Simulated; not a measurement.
**VClO: settings compared**

Run with:

```bash
dft run input.yaml --threads 1 --pin off --max-ram 2560MiB --backend cpu --events-out ev --progress --plain --runs-dir out
```

input.yaml:

```yaml
crystal:
  lattice:
    - [3.697451, 0.0, 0.0]
    - [0.0, 3.310565, 0.0]
    - [0.0, 0.0, 8.251926]
  atoms:
    - { symbol: V, position: [0.25, 0.25, 0.104], spin: 1.5 }
    - { symbol: V, position: [0.75, 0.75, 0.896], spin: 1.5 }
    - { symbol: O, position: [0.25, 0.75, 0.963] }
    - { symbol: O, position: [0.75, 0.25, 0.037] }
    - { symbol: Cl, position: [0.25, 0.75, 0.328] }
    - { symbol: Cl, position: [0.75, 0.25, 0.672] }
kpoints:
  mp_grid: { grid: [5, 5, 2], shift: [0, 0, 0] }
magnetization:
  spin_polarized: true
scf:
  occupations: { method: fermi_dirac }
hamiltonian:
  pseudopotentials: { kind: paw }
  xc: pbe
  hubbard:
    sites: [{ species: V, l: d, u_eff: 3.42 }]
    projectors: all-electron-ortho-atomic
basis:
  ecutwfc: 420
output:
  forces: true
  stress: true
  eigenvalues: true
relax:
  max_steps: 40
  cell: {}
```

Origin of the cell: a known structure type with other elements, at an estimated volume, so it need not be a known compound.

The smearing width isn't typed, so it takes its default of 0.1 eV.

Output of this run (shortened):

```
V: projections on atomic orbitals take those of the free atom [Ne] 3s2 3p6 3d3 4s2, of charge +0.00 (hamiltonian.pseudopotentials.projection_atoms); the dataset's partial waves leave at most […]
O: projections on atomic orbitals take those of the free atom [He] 2s2 2p4, of charge +0.00 (hamiltonian.pseudopotentials.projection_atoms); the dataset's partial waves leave at most 1.9e-8 o […]
Cl: projections on atomic orbitals take those of the free atom [Ne] 3s2 3p5, of charge +0.00 (hamiltonian.pseudopotentials.projection_atoms); the dataset's partial waves leave at most 2.1e-7 […]
Pseudopotentials: kind: paw
Pseudopotential: V, paw, valence charge 13, recommended cutoff 420 eV (normal), V.paw
Pseudopotential: O, paw, valence charge 6, recommended cutoff 420 eV (normal), O.paw
Pseudopotential: Cl, paw, valence charge 7, recommended cutoff 420 eV (normal), Cl.paw
Functional definition: PBE
  exchange = pbe_x(kappa = kappa, mu = beta*pi^2/3)
  correlation = pbe_c(beta = beta)
Crystal: 6 atoms, lattice volume = 101.009 Å³
Basis set: ecut = 420 eV, 1997 PW (Γ), exchange–correlation on 50×48×120 points (8 copies of the dense FFT grid, shifted against one another)
[… 12 lines left out …]
Initial density: superposition of atomic densities (chi_scale 0.1, normalization cell, long waves kept (reshape's long-wave potential 0.69 eV rms))
Starting moments: Σ|m| = 3 μB on 2 of 6 sites
Functional: x = pbe(κ = 0.804, μ = 0.219515), c = pbe(β = 0.066725)
SCF iter   1: F=—  HF=-9129.177538 eV  Δρ=2.00e-1  dr2=2.51e2  dr2_m=3.28e0  M=4.216 μB ∫|m|=6.136 μB
SCF iter   2: F=—  HF=-9119.873895 eV  Δρ=5.61e-2  dr2=7.46e0  dr2_m=4.06e-1  M=4.000 μB ∫|m|=4.526 μB
SCF iter   3: F=—  HF=-9119.353168 eV  Δρ=2.96e-2  dr2=3.91e0  dr2_m=1.48e-1  M=4.000 μB ∫|m|=4.780 μB  defer=30
SCF iter   4: F=—  HF=-9119.389785 eV  Δρ=2.04e-2  dr2=3.09e0  dr2_m=4.57e-2  M=4.000 μB ∫|m|=5.084 μB  defer=30
SCF iter   5: F=—  HF=-9119.185665 eV  Δρ=1.22e-2  dr2=4.47e-1  dr2_m=3.51e-2  M=4.000 μB ∫|m|=4.694 μB  defer=46
[… 12 lines left out …]
SCF iter  18: F=—  HF=-9118.084099 eV  Δρ=2.58e-2  dr2=4.61e-1  dr2_m=1.54e-1  M=4.000 μB ∫|m|=4.707 μB  defer=46
SCF iter  19: F=—  HF=-9120.126589 eV  Δρ=1.57e-5  dr2=1.13e-6  dr2_m=2.72e-8  M=4.000 μB ∫|m|=4.150 μB  defer=25
SCF iter  20: F=—  HF=-9120.126590 eV  Δρ=1.21e-5  dr2=5.48e-7  dr2_m=1.07e-8  M=4.000 μB ∫|m|=4.150 μB  defer=25
SCF iter  21: F=—  HF=-9120.126590 eV  Δρ=9.83e-6  dr2=3.65e-7  dr2_m=2.54e-9  M=4.000 μB ∫|m|=4.150 μB  defer=25
SCF iter  22: F=-9120.126590 eV  HF=-9120.126590 eV  Δρ=3.77e-6  dr2=5.99e-8  dr2_m=1.70e-10  M=4.000 μB ∫|m|=4.150 μB
relax step   1: F+E_penalty+E_count = -9120.126590 eV  Δ(F+E_penalty+E_count) = +0.000e0 eV  max|allowed force component| = 2.786e0 eV/Å  Δτ_max = 0.0000 Å  P = +6.890 GPa  Ω = 101.009 Å³  (2 […]
relax step   2: F+E_penalty+E_count = -9120.476151 eV  Δ(F+E_penalty+E_count) = -3.496e-1 eV  max|allowed force component| = 7.549e-1 eV/Å  Δτ_max = 0.1965 Å  P = +3.406 GPa  Ω = 108.577 Å³ […]
relax step   3: F+E_penalty+E_count = -9120.537940 eV  Δ(F+E_penalty+E_count) = -6.179e-2 eV  max|allowed force component| = 9.560e-2 eV/Å  Δτ_max = 0.0638 Å  P = +0.154 GPa  Ω = 108.993 Å³ […]
relax step   4: F+E_penalty+E_count = -9120.541764 eV  Δ(F+E_penalty+E_count) = -3.824e-3 eV  max|allowed force component| = 1.367e-2 eV/Å  Δτ_max = 0.0080 Å  P = +0.044 GPa  Ω = 109.265 Å³ […]
relax step   5: F+E_penalty+E_count = -9120.541789 eV  Δ(F+E_penalty+E_count) = -2.559e-5 eV  max|allowed force component| = 3.855e-3 eV/Å  Δτ_max = 0.0011 Å  P = +0.042 GPa  Ω = 109.282 Å³ […]
[… 5 lines left out …]
relax step  11: F+E_penalty+E_count = -9120.565271 eV  Δ(F+E_penalty+E_count) = +1.369e-3 eV  max|allowed force component| = 2.288e-3 eV/Å  Δτ_max = 0.0210 Å  P = +0.012 GPa  Ω = 114.351 Å³ […]
relax step  12: F+E_penalty+E_count = -9120.568455 eV  Δ(F+E_penalty+E_count) = -3.184e-3 eV  max|allowed force component| = 2.073e-3 eV/Å  Δτ_max = 0.0000 Å  P = +0.018 GPa  Ω = 114.351 Å³  stress off target by 5.80e-2 GPa […]
relax step  13: F+E_penalty+E_count = -9120.567491 eV  Δ(F+E_penalty+E_count) = +9.639e-4 eV  max|allowed force component| = 1.507e-3 eV/Å  Δτ_max = 0.0153 Å  P = +0.006 GPa  Ω = 115.075 Å³ […]
relax step  14: F+E_penalty+E_count = -9120.567171 eV  Δ(F+E_penalty+E_count) = +3.202e-4 eV  max|allowed force component| = 8.957e-4 eV/Å  Δτ_max = 0.0043 Å  P = +0.002 GPa  Ω = 115.283 Å³ […]
relax step  15: F+E_penalty+E_count = -9120.568557 eV  Δ(F+E_penalty+E_count) = -1.386e-3 eV  max|allowed force component| = 8.818e-4 eV/Å  Δτ_max = 0.0000 Å  P = +0.004 GPa  Ω = 115.283 Å³  stress off target by 2.82e-2 GPa […]
a single-point calculation of the run's input, under the relaxation's own `scf.mixing.negative_modes` where the relaxation goes by `scf.lower_state_search: light` itself or types `scf.max_ite […]
SCF converged after 6 iterations
Magnetization: 4.0000 μB (28.0000 up, 24.0000 down)
Absolute magnetization: 4.2138 μB (∫|ρ↑−ρ↓|, with the PAW one-centre terms)
Spin contamination: 0.0255 ħ² per cell (⟨S²⟩ above its minimum at these occupations)
Per-site moments (μB) at R_I (Å): [(1.566365, 0.823332), (1.566365, 0.823332), (-0.021757, 0.823332), (-0.021757, 0.823332), (-0.014436, 0.992995), (-0.014436, 0.992995)]
Free energy (F): -9120.568557 eV
Harris-Foulkes:  -9120.568557 eV  (|F-HF|=1.82e-12)
Internal energy: -9120.568502 eV  (E = F + TS)
E sigma→0 (E₀):  -9120.568529 eV
Entropy (-TS):   -0.000055 eV (-0.009 meV/atom)
Fermi energy:    5.157716 eV
--- Per-component energies (eV) ---
  E_band       = -692.307050
  E_kinetic    = 1336.965885
  E_local      = -8214.013111  (includes V_loc(G=0)·N_el)
  E_nonlocal   = 63.219726
  E_hartree    = 3671.267320
  E_xc         = -619.800121
  E_vxc        = -758.939842  (∫ρ·V_xc dr)
  E_hubbard    = 3.536128  (on-site DFT+U / exact-exchange correction)
  E_vhub       = -4.051496  (the Hubbard potential's part of the band-sum identity)
  E_paw        = -3859.869737  (= ΣΔE_a)
  E_vpaw       = -458.028579  (= ΣTr[D̂ρ^β])
  E_aug_tail   = 0.005685  (compensation charges beyond the density's cutoff)
  E_ewald      = -1501.880277
  E_smearing   = -0.000055  (= −TS)
  Σ components = -9120.568557   (vs F -9120.568557, Δ=0.00e0)
--- Forces (eV/Å), atoms counted from 1 ---
  atom   1  V     -0.000000     0.000000     0.000204
  atom   2  V      0.000000    -0.000000    -0.000204
  atom   3  O     -0.000000     0.000000     0.000180
  atom   4  O      0.000000    -0.000000    -0.000180
  atom   5  Cl     0.000000     0.000000     0.000882
  atom   6  Cl    -0.000000    -0.000000    -0.000882
  max |Σ_I F_I| component: 0.00e0 eV/Å
--- Stress (GPa, compression-positive) ---
       -0.011089       0.000000       0.000000
        0.000000      -0.004696       0.000000
        0.000000       0.000000       0.028205
  P = ⅓ Tr σ = 0.0041 GPa (0.041 kbar)
--- Relaxed structure (11 steps of the walk, 11 accepted, 4 SCFs on fresh bases) ---
  F+E_penalty+E_count = -9120.568557 eV   max|allowed force component| = 8.818e-4 eV/Å   (the final SCF, on the basis selected at the relaxed cell)
  cell:  # Å, volume = 115.2826 Å³
    - [3.811593, 0.0, 0.0]
    - [0.0, 3.372724, 0.0]
    - [0.0, 0.0, 8.967606]
  atoms:
    - { symbol: V, position: [0.250000, 0.25, 0.104230] }
    - { symbol: V, position: [0.750000, 0.75, 0.895770] }
    - { symbol: O, position: [0.250000, 0.75, 0.961909] }
    - { symbol: O, position: [0.750000, 0.25, 0.038091] }
    - { symbol: Cl, position: [0.250000, 0.75, 0.295794] }
    - { symbol: Cl, position: [0.750000, 0.25, 0.704206] }
```

The same input was run again with these changes:

1. `scf.n_extra_bands` default → 32; `kpoints.mp_grid.grid` [5, 5, 2] → [3, 3, 1]
2. `scf.mixing.preconditioner` default → resta
3. `scf.mixing.algorithm` default → anderson; `scf.mixing.beta` default → 0.05; `hamiltonian.dispersion` default → d3bj; `scf.occupations.width` default → 0.025

```
 run        end  SCF iterations  volume (Å³/atom)  max force component (eV/Å)  moment (μB)  ΔE(σ→0) (meV/atom)
base  converged             148             19.21                       0.001         4.00                   0
   1  converged             156             18.98                       0.000         4.00                1.99
   2  converged             153             19.21                       0.001         4.00                0.00
   3  converged             204             16.80                       0.004         4.00                   –
```

Energies are compared only where functional, datasets, charge and starting cell are the same.

Caveats of the base run: one start, so the magnetic state may not be the lowest; the end state was compared with a single point and may differ; the relaxation held the start's symmetry, so the end may be a saddle point.

Time of the base run: 120 s on 1 thread of Intel(R) Xeon(R) 6975P-C (Granite Rapids) (shared host), peak memory 0.81 GiB, from the program's own first density.
